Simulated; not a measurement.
This input for ThSi2-type LaSi₂ was spoiled on purpose:

```yaml
crystal:
  lattice:
    - [-2.1838118767, 2.1838118767, 6.8672720221]
    - [2.1838118767, -2.1838118767, 6.8672720221]
    - [2.1838118767, 2.1838118767, -6.8672720221]
  atoms:
    - { symbol: La, position: [0.0, 0.0, 0.0] }
    - { symbol: La, position: [0.75, 0.25, 0.5] }
    - { symbol: Si, position: [0.4149257673, 0.4149257673, 0.0] }
    - { symbol: Si, position: [0.1649257673, 0.6649257673, 0.5] }
    - { symbol: Si, position: [0.3350742327, 0.8350742327, 0.5] }
    - { symbol: Si, position: [0.5850742327, 0.5850742327, 0.0] }
basis:
  ecutwfc: 500
  ecutrho_ratio: 4
kpoints:
  mp_grid: { grid: [10, 10, 10] }
hamiltonian:
  xc: r2scan
scf:
  occupations: { method: gaussian, width: 0.05 }
  convergence: { dr2_threshold: -1.0e-06 }
  max_iter: 50
output:
  forces: true
  stress: true
```

Launched as:
```sh
dft run input.yaml --threads 4 --pin off --max-ram 8192MiB --backend cpu --events-out ev --progress --plain --runs-dir out
```

Question: What is wrong with it?

Answer: A threshold that can't be met. Against the sound input: scf.convergence.dr2_threshold: -1e-06 (the cap on iterations is only a precaution).

What the program printed:

```
Error: invalid value for `scf.convergence.dr2_threshold`: must be finite and > 0; got -0.000001 eV
```

The input was refused before any iteration. It ran for 0.06 s on 4 threads of AMD EPYC 7R43 64-Core Processor (Zen 3), on a shared host, peak memory 0.038 GiB. The run before the change (r²SCAN, 500 eV, 10×10×10 mesh) gave:

```tsv
run	P (GPa)	gap on the mesh (eV)	cell moment (μB)	largest force component (eV/Å)
sound	0.0	metal	–	0.007
```

The compound is reported in the structure type of the start.
